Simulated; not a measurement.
A generator proposed this cell of Co₃W₂.

```
Co W
1.0
     2.10596    1.21588    4.29878
    -2.10596    1.21588    4.29878
     0.00000   -2.43175    4.29878
Co W
3 2
Direct
  0.00000 0.00000 0.00000
  0.40000 0.40000 0.40000
  0.60000 0.60000 0.60000
  0.20000 0.20000 0.20000
  0.80000 0.80000 0.80000
```

Computed with an electronic-structure code, DFT PBE, scalar-relativistic, plane waves, PAW. Settings: cutoff 420 eV, Γ-centred mesh 6×6×6 on the computed 5-atom cell, Gaussian smearing of 0.10 eV; collinear spin from starting moments -3.0 3.0 3.0 0.0 0.0 μB.

Energies over the elements count from the elements' standard structures at the same level, with no fitted energy shifts.

Question: How far from equilibrium is it?

Answer: The pressure is -4.1 GPa (the mean over three directions, positive in compression), the largest force is 1.69 eV/Å, and the energy is +0.28 eV/atom against the elements. The shortest distance is 2.58 Å.

Question: Is it a good guess?

Answer: A good one: relaxing gains under 0.1 eV/atom (the start's value is from the coarse mesh, so the gain is rough) in 10 ionic steps and ends at +0.21 eV/atom on the finer mesh. The symmetry stays R-3m (No. 166). The volume per atom shrinks by 3.1 %, from 13.2 to 12.8 Å³. The shortest distance goes from 2.58 Å (Co–W, Co–Co and W–W) to 2.43 Å (Co–Co). Conventional cell: a = 4.161 Å, c = 12.812 Å. Around Co on a site of symmetry -3m lie 6 Co at 2.57 Å and 8 W at 2.72–2.86 Å; Co on a site of symmetry 3m has 4 Co at 2.43–2.57 Å, 4 W at 2.47–2.48 Å, 3 W at 3.00 Å and 3 Co at 3.03 Å; W has 4 Co at 2.47–2.48 Å, 3 W at 2.67 Å and 7 Co at 2.72–3.00 Å.

The last run used collinear spin, a 12×12×12 mesh for its 5-atom cell and Gaussian smearing of 0.10 eV. Spin–orbit coupling, which can matter for W, is left out. The magnetic state reached may not be the lowest. The relaxation can't lower the symmetry of the start, and the grade says only how near the guess is to its own end. A structure relaxed within its symmetry needn't be a true minimum.

Wall time of the runs with 5 atoms in the input, where recorded: PBE single point, 6.5 s; PBE cell relaxation (2 runs), 34 s to 1.8 min each. They ran on 4 threads of Arm Neoverse V1. Launch command: `dft run input.yaml --threads 4 --pin off --max-ram 8192MiB --backend cpu --events-out ev --progress --plain --runs-dir out`. The times give a sense of scale, and aren't a controlled comparison. The hosts were shared, so the times are rough. The program was a development build.
